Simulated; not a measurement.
Method: DFT PBE, scalar-relativistic, plane waves, PAW. Cutoff 420 eV, Γ-centred meshes of about 0.25 Å⁻¹ or finer for metals and 0.3 Å⁻¹ for insulators (2π included), Gaussian smearing. No spin polarisation.

Relaxed structures of Ti3SiPd, with energies over the first row. Coordination counts Pd or Ti atoms around Si (for each partner element, those within 1.25 times its shortest distance or 1.15 times the sum of covalent radii, where it is the nearest in units of that sum or under 1.3).

```tsv
#	form	sites	V (Å³/atom)	coordination	ΔE (meV/atom)
1	P4/mmm	Ti 2h, 1a; Si 1b; Pd 1c	18.2	Si 8	0
2	P4mm	Ti 2c, 1b; Si 1b; Pd 1a	19.9	Si 6	149
```

A further structure, relaxed alike:

```cif
data_structure
_symmetry_space_group_name_H-M 'Cmmm'
_symmetry_Int_Tables_number 65
_cell_length_a 9.5303
_cell_length_b 9.7545
_cell_length_c 3.4850
_cell_angle_alpha 90.000
_cell_angle_beta 90.000
_cell_angle_gamma 90.000
_cell_volume 323.97
loop_
_atom_site_label
_atom_site_type_symbol
_atom_site_symmetry_multiplicity
_atom_site_Wyckoff_symbol
_atom_site_fract_x
_atom_site_fract_y
_atom_site_fract_z
_atom_site_occupancy
Ti1 Ti 4 j 0.50000 0.33800 0.50000 1
Ti2 Ti 4 h 0.32220 0.00000 0.50000 1
Ti3 Ti 4 e 0.25000 0.25000 0.00000 1
Si1 Si 4 g 0.12784 0.00000 0.00000 1
Pd1 Pd 4 i 0.50000 0.13345 0.00000 1
```

Question: Where does it fall in the ranking, and at what energy?

Answer: It is the lowest, 527 meV/atom below row 1, with space group Cmmm (No. 65) and 16.2 Å³/atom. Counting Pd or Ti atoms around Si, this cell and row 1 both have Si 8. This cell holds Si–Si pairs (shortest 2.44 Å); in row 1 the shortest Si–Si distance is 3.50 Å. Ti on a site of symmetry m2m has 2 Pd at 2.65 Å, 4 Si at 2.65 Å, 5 Ti at 3.07–3.16 Å and 4 Ti at 3.45–3.48 Å; Ti on a site of symmetry 2mm is surrounded by 2 Si at 2.54 Å, 4 Pd at 2.76 Å, 4 Ti at 3.08 Å and 5 Ti at 3.39–3.48 Å; Si has 1 Si at 2.44 Å and 8 Ti at 2.54–2.70 Å; around Pd lie 1 Pd at 2.60 Å and 8 Ti at 2.64–2.76 Å; 1 more site not described.

Trial moments fell under 0.15 μB along the way in Cmmm, P4/mmm and P4mm; another start might hold them. With atoms moved at random, the further cell came back. Row 1 and row 2 had no clear such test and can be saddle points. Some structure types and database cells were kept out of the candidates from the start, so a known form may be missing.

Wall-clock times with 5 to 10 atoms in the input, where recorded: PBE single point (3 runs), 59 s to 4.4 min each; PBE cell relaxation (3 runs), 1.8 to 13 min each. They ran on one thread of AMD EPYC (Zen 3). Launch command: `dft run input.yaml --threads 1 --pin off --max-ram 2560MiB --backend cpu --events-out ev --progress --plain --runs-dir out`. The times give a sense of scale, and aren't a controlled comparison. The hosts were shared with other jobs. The program was a development build.
